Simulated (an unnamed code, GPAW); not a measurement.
# SiGe with PBE in single-zeta orbitals from a Python script

These are simulated results from GPAW 26.7.0, not measurements. The cell was built from a prototype and was relaxed with r2SCAN in plane waves (unnamed code). Not every such cell is a known phase. All runs are without spin polarisation.

It is trigonal, R-3m (No. 166); a = 3.924 Å, c = 19.201 Å in the conventional setting, 21.34 Å³ an atom. Around Si lie 1 Si at 2.35 Å and 3 Ge at 2.40 Å; around Ge lie 3 Si at 2.40 Å and 1 Ge at 2.46 Å.

The basis is minimal: single zeta, one radial function for each shell that the log's basis lists. It describes the filled bands fairly and the empty ones poorly.

Input script:

```python
import json
from ase import Atoms
from gpaw import GPAW, PW, FermiDirac

atoms = Atoms(['Si', 'Ge', 'Ge', 'Si'],
              cell=[[1.962001, 1.132762, 6.400336], [-1.962001, 1.132762, 6.400336], [-0.0, -2.265523, 6.400336]],
              scaled_positions=[[0.438831, 0.438831, 0.438831], [0.935974, 0.935974, 0.935974], [0.064026, 0.064026, 0.064026], [0.561169, 0.561169, 0.561169]],
              pbc=True)
calc = GPAW(mode='lcao', basis='sz(dzp)', h=0.2, xc='PBE', kpts={'size': (6, 6, 6), 'gamma': True},
            occupations=FermiDirac(0.02), maxiter=100, legacy_gpaw=True, txt='gpaw.txt')
atoms.calc = calc
res = {'energy': atoms.get_potential_energy(force_consistent=True)}
res['electrons'] = calc.get_number_of_electrons()
res['k'] = calc.get_ibz_k_points().tolist()
res['levels'] = [calc.get_eigenvalues(kpt=i).tolist() for i in range(len(res['k']))]
points = [[0.0, 0.0, 0.0], [0.5, 0.5, 0.5], [0.812451, 0.187549, 0.5], [0.5, -0.187549, 0.187549], [0.5, 0.0, 0.0], [0.343775, -0.343775, 0.0], [0.656225, 0.0, 0.343775], [0.5, 0.0, 0.5], [0.0, 0.5, 0.5]]
bands = calc.fixed_density(kpts=points, symmetry='off', txt='bands.txt')
res['points'] = [bands.get_eigenvalues(kpt=i).tolist() for i in range(len(points))]
json.dump(res, open('results.json', 'w'))
print('free energy (eV):', round(res['energy'], 5))
```

Command: `python run.py`.

The log gpaw.txt, trimmed of paths, versions and times, then the last line on the terminal. An iter line gives the energy in eV and the logarithms of the changes of orbitals (plane waves alone) and density (c: converged):

```
___ ___ ___ _ _ _
 |   |   |_  | | | |

 | | | | | . | | | |

 |__ |  _|___|_____|  26.7.0
 |___|_|

Input parameters:
  basis: sz(dzp)
  h: 0.2
  kpts: {gamma: True,
         size: (6, 6, 6)}
  maxiter: 100
  mode: lcao
  occupations: {fixmagmom: False,
                name: fermi-dirac,
                width: 0.02}
  xc: PBE

System changes: positions, numbers, cell, pbc, initial_charges, initial_magmoms

Initialize ...

species:
  Si:
    name:    Silicon
    Z:       14.0
    valence: 4
    core:    10
    charge:  0.0  # [|e|]
    compensation charges:
      type: gauss
      rc: 0.33  # [Å]
      lmax: 2
    cutoffs:
      filter: 1.86  # [Å]
      core: 2.06  # [Å]
    projectors
    | kind |    occ | energy [eV] | rcut [Å] |

    |------|--------|-------------|----------|

    |   3s |  2.000 |     -10.812 |    1.058 |

    |   3p |  2.000 |      -4.081 |    1.058 |

    |    s |        |      16.399 |    1.058 |

    |    p |        |      23.130 |    1.058 |

    |    d |        |       0.000 |    1.058 |

    LCAO basis set for Si:
      Name: sz(dzp)
      Number of radial functions: 2
      Number of spherical harmonics: 4
        l=0, rc=6.8594 Bohr: 3s-sz confined orbital
        l=1, rc=9.0625 Bohr: 3p-sz confined orbital
      Number of RI-basis functions 0

  Ge:
    name:    Germanium
    Z:       32.0
    valence: 4
    core:    28
    charge:  0.0  # [|e|]
    compensation charges:
      type: gauss
      rc: 0.32  # [Å]
      lmax: 2
    cutoffs:
      filter: 1.77  # [Å]
      core: 3.42  # [Å]
    projectors
    | kind |    occ | energy [eV] | rcut [Å] |

    |------|--------|-------------|----------|

    |   4s |  2.000 |     -11.726 |    1.005 |

    |   4p |  2.000 |      -3.896 |    1.005 |

    |    s |        |      15.485 |    1.005 |

    |    p |        |      23.315 |    1.005 |

    |    d |        |       0.000 |    1.005 |

    LCAO basis set for Ge:
      Name: sz(dzp)
      Number of radial functions: 2
      Number of spherical harmonics: 4
        l=0, rc=6.6406 Bohr: 4s-sz confined orbital
        l=1, rc=8.9688 Bohr: 4p-sz confined orbital
      Number of RI-basis functions 0

Reference energy: -129967.964205  # eV

Spin-paired calculation

Convergence criteria:
 Maximum [total energy] change in last 3 cyles: 0.0005 eV / valence electron
 Maximum integral of absolute [dens]ity change: 0.0001 electrons / valence electron
 Maximum integral of absolute [eigenst]ate change: 4e-08 eV^2 / valence electron
 Maximum number of scf [iter]ations: 100
 (Square brackets indicate name in SCF output, whereas a 'c' in
 the SCF output indicates the quantity has converged.)

Symmetries present (total): 4

  ( 1  0  0)  ( 0  1  0)  ( 0 -1  0)  (-1  0  0)
  ( 0  1  0)  ( 1  0  0)  (-1  0  0)  ( 0 -1  0)
  ( 0  0  1)  ( 0  0  1)  ( 0  0 -1)  ( 0  0 -1)

216 k-points: 6 x 6 x 6 Monkhorst-Pack grid + [1/12,1/12,1/12]
68 k-points in the irreducible part of the Brillouin zone
       k-points in crystal coordinates                weights
   0:     0.00000000    0.00000000    0.00000000          1/216
   1:     0.00000000    0.00000000    0.16666667          2/216
   2:     0.00000000    0.00000000    0.33333333          2/216
   3:     0.00000000    0.00000000    0.50000000          1/216
   4:     0.16666667   -0.16666667    0.00000000          2/216
   5:     0.16666667   -0.16666667    0.16666667          4/216
   6:     0.16666667   -0.16666667    0.33333333          4/216
   7:     0.16666667   -0.16666667    0.50000000          2/216
   8:     0.16666667    0.00000000   -0.33333333          4/216
   9:     0.16666667    0.00000000   -0.16666667          4/216
          ...
  67:     0.50000000    0.50000000    0.50000000          1/216

Wave functions: LCAO
  Diagonalizer: Serial LAPACK
  Atomic Correction: dense with blas
  Data-type: complex

Occupation numbers: Fermi-Dirac:
  width: 0.0200  # eV

Eigensolver
   LCAO using direct dense diagonalizer

Densities:
  Coarse grid: 16*16*16 grid
  Fine grid: 32*32*32 grid
  Total Charge: 0.000000

Density mixing:
  Method: separate
  Backend: msr1
  Linear mixing parameter: 0.05
  old densities: 10
  Width of damping distribution: 1.1
  Damping of long wavelength oscillations: 20

Hamiltonian:
  XC and Coulomb potentials evaluated on a 32*32*32 grid
  Using the PBE Exchange-Correlation functional
  Interpolation: tri-quintic (5. degree polynomial)
  Poisson solver: FastPoissonSolver using
    Stencil: 12*3+1=37 point O(h^6) finite-difference Laplacian
    FFT axes: [np.int64(0), np.int64(1), np.int64(2)]
    FST axes: []

XC parameters: PBE with 2 nearest neighbor stencil

Total number of cores used: 1

Number of atoms: 4
Number of atomic orbitals: 16
Number of bands in calculation: 14
Number of valence electrons: 16
Bands to converge: occupied
Positions:
   0 Si    -0.000000    0.000000    8.425998    ( 0.0000,  0.0000,  0.0000)
   1 Ge    -0.000000    0.000001   17.971644    ( 0.0000,  0.0000,  0.0000)
   2 Ge    -0.000000    0.000000    1.229364    ( 0.0000,  0.0000,  0.0000)
   3 Si    -0.000000    0.000001   10.775010    ( 0.0000,  0.0000,  0.0000)

Unit cell:
           periodic     x           y           z      points  spacing
  1. axis:    yes    1.962001    1.132762    6.400336    16     0.2091
  2. axis:    yes   -1.962001    1.132762    6.400336    16     0.2091
  3. axis:    yes   -0.000000   -2.265523    6.400336    16     0.2091

  Lengths:   6.789470   6.789470   6.789469
  Angles:   33.593446  33.593446  33.593448

Effective grid spacing dv^(1/3) = 0.2752

iter:   1   -16.573657        c
iter:   2   -16.572066        c -1.07
iter:   3   -16.559070        c -1.10
iter:   4   -16.559047        c -1.92
iter:   5   -16.559004c       c -3.04
iter:   6   -16.559001c       c -3.49
iter:   7   -16.559001c       c -4.00
iter:   8   -16.559001c       c -5.37c

Converged after 8 iterations.

Energy contributions relative to reference atoms: (reference = -129967.964205)

Kinetic:        +21.651701
Potential:      -15.887316
External:        +0.000000
XC:             -20.511434
Entropy (-ST):   -0.000000
Local:           -1.811951
SIC:             +0.000000
--------------------------
Free energy:    -16.559001
Extrapolated:   -16.559001

Showing only first 2 kpts
 Kpt  Band  Eigenvalues  Occupancy
  0     6      5.56017    2.00000
  0     7      5.56017    2.00000
  0     8      6.67682    0.00000
  0     9      6.96544    0.00000

  1     6      4.65163    2.00000
  1     7      4.79980    2.00000
  1     8      8.05342    0.00000
  1     9      8.21241    0.00000

Fermi level: 6.18607

Gap: 1.020 eV
Transition (v -> c):
  (s=0, k=0, n=7, [0.00, 0.00, 0.00]) -> (s=0, k=64, n=8, [0.50, 0.50, 0.00])
Direct/indirect transitions are different
Direct gap: 1.117 eV
Transition at: (s=0, k=0, n=7, [0.00, 0.00, 0.00])

free energy (eV): -16.559
```

The gap in the log is over the mesh alone; results.json adds the listed points. PBE in single-zeta orbitals gives a gap of 1.02 eV. On the same cell, plane-wave PBE (unnamed code, 8×8×8 k points and the special points) gives a gap of 0.41 eV and r2SCAN a gap of 0.64 eV; on shared hosts these took about 14 and 34 core-seconds on the 4-atom cell. Semilocal gaps usually lie below measured ones.

The runs are scalar-relativistic, without spin-orbit coupling.
